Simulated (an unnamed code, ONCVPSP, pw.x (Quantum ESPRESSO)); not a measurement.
# From atom to crystal: ONCV potential for Ru (Z = 44)

ONCVPSP 4.0.1.1 (patched build) input, shortened (lines: element, Z, core and valence counts, functional; n l f; lmax; l rc ep ncon nbas qcut; lloc lpopt rc5 dvloc0; l nproj debl; icmod fcfact rcfact), PBE, scalar-relativistic:

```
  Ru 44.00    6    4        4      upf
    1    0    2.00
    2    0    2.00
    2    1    6.00
    3    0    2.00
    3    1    6.00
    3    2   10.00
    4    0    2.00
    4    1    6.00
    4    2    7.00
    5    0    1.00
    2
    0    1.85    0.00    3    7    6.90
    1    1.55    0.00    4    8    9.10
    2    2.20    0.00    3    8    6.40
    4    5    1.45   -1.00
    0    2    3.20
    1    2    0.50
    2    2    1.00
    2    0.75    0.70
```

In the p channel the program set the typed energies aside and used -1.706, 0.250 Ha.

Crystal test: bcc Ru in pw.x 7.5, no spin, 15³ k-points, Fermi–Dirac smearing 0.01 Ry, cutoffs 75/300 Ry. The reference is all-electron LAPW (unnamed code) with the same functional, mesh and smearing; V0 and B0 come from Birch–Murnaghan fits to the pressures at five volumes. Errors are pseudo minus all-electron; Δ is the rms difference of the E(V) curves that follow from these fits, minima aligned, over ±6 % about the mean V0. Mesh and smearing are coarse, so the numbers serve the comparison and aren't converged zero-temperature values; the lattice is a test structure that the element need not adopt.

| V (Å³/atom) | P all-electron (GPa) | P pseudo (GPa) |
| --- | --- | --- |
| 13.482 | 18.03 | 18.92 |
| 13.837 | 9.23 | 10.00 |
| 14.192 | 1.63 | 2.31 |
| 14.547 | -4.93 | -4.34 |
| 14.902 | -10.59 | -10.08 |

All-electron: a0 = 3.056 Å (V0 = 14.28 Å³/atom), B0 = 274.2 GPa.

Pseudopotential: mean pressure error (GPa): +0.69; a0 (Å): 3.059; a0 error (%): +0.08; B0 error (%): +0.1; Δ (meV/atom): 2.0.

Q: At the middle volume, how do free energy and pressure move when the wave cutoff is lowered (ecutrho kept at four times it)?

A:

```
cutoff (Ry)  shift of F (meV/atom)  shift of P (GPa)
         34                 +573.0             +3.08
         45                 +285.8            -10.04
         60                  +30.1             -2.45
```

The run at the middle volume (120 k-points, 8 iterations) took about 12 s on one core of a shared host (AMD EPYC 9R45 96-Core Processor, 96 threads, 376 GiB, load 48).
